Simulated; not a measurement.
Input

```yaml
crystal:
  lattice:
    - [14.0, 0.0, 0.0]
    - [0.0, 14.4, 0.0]
    - [0.0, 0.0, 14.8]
  atoms:
    - { symbol: Ca, position: [0.5, 0.5, 0.5], spin: 0.01 }
  symmetry: { detect: false, time_reversal: true }
hamiltonian:
  xc: rpbe
  pseudopotentials:
    kind: paw
    paw:
      Ca: "pseudopotentials/Ca.paw"
basis:
  ecutwfc: 420
  fft_grid_basis: typed
kpoints:
  mp_grid: { grid: [1, 1, 1], shift: [0, 0, 0] }
magnetization:
  spin_polarized: true
scf:
  occupations: { method: fermi_dirac, width: 0.01 }
output:
  write_density: true
  write_potential: true
  elf: true
  volumetric_format: npy
```

Terminal output

```
Engine: dft, aarch64-unknown-linux-gnu
Pseudopotentials: kind: paw
Pseudopotential: Ca, paw, valence charge 10, recommended cutoff 420 eV (normal) 
Functional definition: RPBE
  parameter kappa = 0.804
  parameter beta = 0.06672455060314922
  exchange = rpbe_x(kappa = kappa, mu = beta*pi^2/3)
  correlation = pbe_c(beta = beta)
Crystal: 1 atoms, lattice volume = 2983.680 Å³
Basis set: ecut = 420 eV, 58327 PW (Γ)
Bands: 10, of which v1, the nominal top of the filled ones, is band 5 counted from 1 (4 counted from 0)
Symmetry: 1 space group operations
k-points: 1
Non-local potential: Ca, projectors of the file, l = 0: 3, l = 1: 2, l = 2: 2
PAW form: soft (Blöchl's): semilocal exchange-correlation on the pseudo side does not see the compensation charge
PAW frozen core: Ca, regenerated for the run's functional, and the local potential with it (the file was generated under x = pbe(κ = 0.804, μ = 0.2195149727645171), c = pbe(β = 0.06672455060314922))
PAW one-centre angular grid: Ca, 110 points (default); XC on 64 Gauss nodes
Initial density: superposition of atomic densities (neutral atoms: chi_scale 0, normalization atom)
Starting moments: Σ|m| = 0.01 μB on 1 of 1 site
Initial wavefunctions: pseudopotential atomic-orbital guess
Functional: x = rpbe, c = pbe(β = 0.06672455060314922)
iter 1 solved again at ethr=2.22e-5 eV; its pass at ethr=3.10e-3 eV (dr2=2.22e-3 eV) is discarded
SCF iter   1: F=—  HF=-1819.488126 eV  |F-HF|=—  |Δ(HF+E_count)|=         —  Δρ=1.24e-4 (↑1.24e-4 ↓9.46e-5)  dr2=2.07e-3  dr2_m=4.92e-5  M=0.000 μB ∫|m|=0.000 μB  β_m=0.30  ethr=2.22e-5  ⟨swp⟩=2.0  Hψ=250  notcnv=0
spin=Collinear: Resta preconditioning applied to the charge; magnetization (m = ρ↑ − ρ↓) channel mixes plain (no charge-response kernel on spin).
SCF iter   2: F=—  HF=-1819.489034 eV  |F-HF|=—  |Δ(HF+E_count)|=   9.08e-4  Δρ=8.12e-5 (↑8.12e-5 ↓6.64e-5)  dr2=9.47e-4  dr2_m=2.47e-5  M=0.000 μB ∫|m|=0.000 μB  β_m=0.30  ethr=2.07e-5  ⟨swp⟩=2.0  Hψ=32  notcnv=0
SCF iter   3: F=—  HF=-1819.489308 eV  |F-HF|=—  |Δ(HF+E_count)|=   2.74e-4  Δρ=3.66e-5 (↑1.18e-5 ↓3.66e-5)  dr2=2.83e-5  dr2_m=1.24e-5  M=0.000 μB ∫|m|=0.000 μB  β_m=0.30  ethr=9.47e-6  ⟨swp⟩=4.0  Hψ=48  notcnv=0
SCF iter   4: F=—  HF=-1819.489287 eV  |F-HF|=—  |Δ(HF+E_count)|=   2.17e-5  Δρ=1.69e-5 (↑1.69e-5 ↓1.59e-5)  dr2=5.07e-6  dr2_m=6.23e-6  M=0.000 μB ∫|m|=0.000 μB  β_m=0.30  ethr=2.83e-7  ⟨swp⟩=2.0  Hψ=40  notcnv=0
SCF iter   5: F=—  HF=-1819.489293 eV  |F-HF|=—  |Δ(HF+E_count)|=   6.24e-6  Δρ=1.11e-5 (↑1.11e-5 ↓1.05e-5)  dr2=1.52e-7  dr2_m=3.15e-6  M=0.000 μB ∫|m|=0.000 μB  β_m=0.30  ethr=5.07e-8  ⟨swp⟩=2.5  Hψ=25  notcnv=0
SCF iter   6: F=—  HF=-1819.489294 eV  |F-HF|=—  |Δ(HF+E_count)|=   1.39e-6  Δρ=7.59e-6 (↑7.59e-6 ↓7.59e-6)  dr2=1.41e-8  dr2_m=1.57e-6  M=0.000 μB ∫|m|=0.000 μB  β_m=0.30  ethr=1.00e-9  ⟨swp⟩=4.5  Hψ=81  notcnv=0
...
WARN: The output density's exchange-correlation potential varies sharply where the density is thin. Do not read a vacuum level from v_tot or v_xc, or from such a field of the output density. On a cell that repeats whose density bears no net charge and no dipole along the vacuum's axis use v_es (v_loc + v_h of the components); under efield.dipole_correction with no amplitude use v_es + v_field, which holds any external_charges[].barrier, or the levels of the report's work_function block, which leave it out; under a non-zero efield.amplitude the vacuum is tilted and has no level; on a cell that repeats and bears such a dipole with no correction it is tilted too, and efield.dipole_correction with no amplitude gives each side of its ramp a level where efield: is served; in a cell that repeats whose density bears a net charge (total_charge, or a fill off its count) it is curved and has none; of a slab under crystal.periodic whose density bears no net charge use v_es, which has a level on each side, short of where the two are joined; of another it falls or rises all the way out and has none; of a slab beside external_charges read slab_vacuum_level instead, which it has where they leave it neutral. The grid or the basis barely resolves most such structure, and the values can differ between equally converged runs; as a rule a tighter scf.convergence.dr2_threshold does not remove it. Where the density itself ripples (under the LDA too) a higher basis.ecutwfc lessens it. The files hold the spikes' plane waves up to the density's cutoff. Files: v_tot_of_output_density and the like, and their columns of v_z.tsv (output.write_potential); v_xc_of_output_density and the like, and their columns of v_comp_z.tsv (output.write_potential_components). Measured: with its Gaussian average of σ = 0.25 Å subtracted twice, the exchange-correlation potential is over 0.1 eV at 3061 of the grid points where the equally averaged density (valence and model cores) is under 1e-3 e/Å³, and 1.34 eV at the most among them, at an averaged density of 1.1e-4 e/Å³. The input density's (outcome.potential() and, of a run that writes arrays, v_tot and v_xc) is over 0.1 eV, so measured, at 3073 points of its own thin density, 1.34 eV at the most. See output.write_potential in the manual, Limitations
SCF converged after 9 iterations
Magnetization: 0.0000 μB (5.0000 up, 5.0000 down)
Absolute magnetization: 0.0000 μB (∫|ρ↑−ρ↓|, with the PAW one-centre terms)
Spin contamination: 0.0000 ħ² per cell (⟨S²⟩ above its minimum at these occupations)
Per-site moments (μB) at R_I (Å): [(7.668433414846504e-9, 5.775)]
Free energy (F): -1819.489295 eV
Harris-Foulkes:  -1819.489295 eV  (|F-HF|=3.27e-11)
Internal energy: -1819.489295 eV  (E = F + TS)
E sigma→0 (E₀):  -1819.489295 eV
Fermi energy:    -2.679949 eV
--- Per-component energies (eV) ---
  E_band       = -268.694906
  E_kinetic    = 270.364143
  E_local      = -1658.337508  (includes V_loc(G=0)·N_el)
  E_nonlocal   = 62.662489
  E_hartree    = 642.946469
  E_xc         = -133.597709
  E_vxc        = -165.503327  (∫ρ·V_xc dr)
  E_paw        = -861.689351  (= ΣΔE_a)
  E_vpaw       = -63.773550  (= ΣTr[D̂ρ^β])
  E_aug_tail   = -0.000006  (compensation charges beyond the density's cutoff)
  E_ewald      = -141.786580
  E_core_change = -0.051242  (= ΣΔE_core)
  E_smearing   = -0.000000  (= −TS)
  E_closure    = -0.000000  (closes the sum)
  Σ components = -1819.489295   (vs F -1819.489295, Δ=0.00e0)
--- Band table (eV) ---
  k-point 0 ↑: bands = ["-47.0461", "-27.9043", "-27.9043", "-27.9043", "-3.5883", "-1.7559", "-1.7557", "-1.7553", "-1.7552", "-1.7552"]
  k-point 0 ↓: bands = ["-47.0461", "-27.9043", "-27.9043", "-27.9043", "-3.5883", "-1.7559", "-1.7557", "-1.7553", "-1.7552", "-1.7552"]
```

Launched by

```sh
dft run input.yaml --threads 4 --pin off --max-ram 8192MiB --backend cpu --events-out ev --progress --plain --runs-dir out
```

On 4 threads of Arm Neoverse V1 (shared host) this took about 20 s of wall time and 73 s of CPU time, with 1.4 GiB at the peak.
